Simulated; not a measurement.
Method: DFT PBE, scalar-relativistic, plane waves, PAW. All cells share a 420 eV cutoff and Γ-centred k meshes spaced at most about 0.3 Å⁻¹ (about 0.25 or finer for metals, 2π included). No spin polarisation.

Temperature and zero-point effects are left out.

Two forms of Hf₆F were relaxed alike.

1. Space group R-3 (No. 148), trigonal, a = 5.619 Å, c = 15.545 Å. Around Hf lie 1 F at 2.38 Å and 12 Hf at 3.06–3.36 Å; around F lie 6 Hf at 2.38 Å.

2. Space group P-3m1 (No. 164), trigonal, a = 3.251 Å, c = 15.598 Å. Hf on its first site has 3 F at 2.47 Å, 3 Hf at 3.05 Å, 6 Hf at 3.25 Å and 3 Hf at 3.71 Å; Hf on its second site is surrounded by 12 Hf at 3.05–3.25 Å; around Hf on its third site lie 12 Hf at 3.12–3.25 Å; around F lie 6 Hf at 2.47 Å.

**Question.** Which is lower in energy, and by how much?

**Answer.** Cell 1 is lower, by 67 meV/atom. Cell 1 has space group R-3 (No. 148), 20.2 Å³/atom and no gap on its mesh; cell 2 has space group P-3m1 (No. 164), 20.4 Å³/atom and no gap. Both come from invented guesses. The lowest form computed isn't among them: it has space group P-31m (No. 162), 20.2 Å³/atom and lies 15 meV/atom below the best shown.

These runs have no spin–orbit coupling, which can matter for Hf. A magnetic state wasn't ruled out in cells without spin, among them R-3, P-3m1. Cells relaxed within their symmetry can be saddle points. Some structure types and database cells were kept out of the candidates from the start, so a known form may be missing.

The energy favours spreading fluorine through the metal over gathering it in a layer. In the R-3 cell every Hf has one F neighbour, whereas in P-3m1 the fluorine sits against only one of the three Hf sites, which has three F neighbours. There some Hf–Hf contacts stretch to 3.71 Å, which suggests that the filled layer pries the metal apart and weakens d–d bonding across it. Repulsion between neighbouring fluoride-like ions probably adds to the cost, though the total energies don't separate the two effects. The Hf–F contacts, at 2.38 and 2.47 Å, are long for this pair, as expected for fluorine held in a metal interstice rather than in a molecular-type bond. The absence of a gap fits the composition: one F can take up only a small share of the valence electrons of six Hf atoms, leaving the rest in metallic d states. The ordering says nothing about whether Hf₆F would survive against separation into hafnium metal and HfF₄.
